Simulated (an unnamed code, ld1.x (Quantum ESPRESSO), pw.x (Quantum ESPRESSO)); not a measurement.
Re (Z = 75): does the TM potential hold in the solid?

* Element: Re (Z = 75)
* Generator: ld1.x (Quantum ESPRESSO) 7.5
* Type: norm-conserving Troullier–Martins (Kleinman–Bylander form)
* Functional: PBE
* Relativity: scalar-relativistic
* Frozen core: [Xe] 4f14
* Valence charge: 7
* Reference configuration: 5d5 6s2 6p0
* Partial waves: 6s (bound): rc 2.05 bohr; 6p (bound, empty): rc 3.50 bohr; 5d (bound): rc 1.85 bohr
* Local potential: all-electron potential smoothed inside 2.30 bohr (lloc = -1)
* Core correction: none

Atomic tests: cutoffs needed: 35 Ry and 50 Ry (the cutoffs (Ry, on a coarse ladder) from which the occupation-weighted sum of valence levels, in a spherical-Bessel basis at the reference potential, stays within 10 and 1 mRy of its value at 400 Ry); ghost test: ghost state, extra bound levels that the all-electron valence spectrum of the same l lacks: s at -8.9 eV; a true bound ghost makes a file unfit for plane-wave use (spherical-Bessel basis up to 400 Ry, 20 bohr box); configuration tests: 1 of 7 tests not solved or not reliable.

Crystal test: diamond Re in pw.x 7.5, no spin, 8³ k-points, Fermi–Dirac smearing 0.01 Ry, cutoffs 60/240 Ry. The reference is all-electron LAPW (unnamed code) with the same functional, mesh and smearing; V0 and B0 come from Birch–Murnaghan fits to the pressures at five volumes. Errors are pseudo minus all-electron; Δ is the rms difference of the E(V) curves that follow from these fits, minima aligned, over ±6 % about the mean V0. Mesh and smearing are coarse, so the numbers serve the comparison and aren't converged zero-temperature values; the lattice is a test structure that the element need not adopt.

```tsv
V (Å³/atom)	P all-electron (GPa)	P pseudo (GPa)
21.456	9.93	16.78
22.020	4.57	12.14
22.585	-0.13	8.02
23.150	-4.26	4.33
23.714	-7.88	1.04
```

All-electron: a0 = 5.652 Å (V0 = 22.57 Å³/atom), B0 = 176.6 GPa.

Pseudopotential: mean pressure error (GPa): +8.01. The pressure does not cross zero within the volumes sampled, so no fit is given. The largest radius (3.50 bohr) exceeds half the bond length (2.31 bohr), so the spheres overlap, which is one possible source of error among others. This is a poor potential for the solid. Note: ghost state, extra bound levels that the all-electron valence spectrum of the same l lacks: s at -8.9 eV. A true bound ghost makes a file unfit for plane-wave use. Atomic configuration tests: 1 of 7 tests not solved or not reliable. The logarithmic derivative shows an extra or strongly shifted pseudo pole above the reference energy (p near 1.53 Ry).

**Question.** At the middle volume, how do free energy and pressure move when the wave cutoff is lowered (ecutrho kept at four times it)?

**Answer.**

```
cutoff (Ry)  shift of F (meV/atom)  shift of P (GPa)
         27                 +332.0            -10.18
         36                  +31.6             -0.96
         48                  +13.0             -0.15
```

The run at the middle volume (29 k-points, 19 iterations) took about 29 s on one core of a shared host (Neoverse-V1, 32 threads, 247 GiB, load 20).
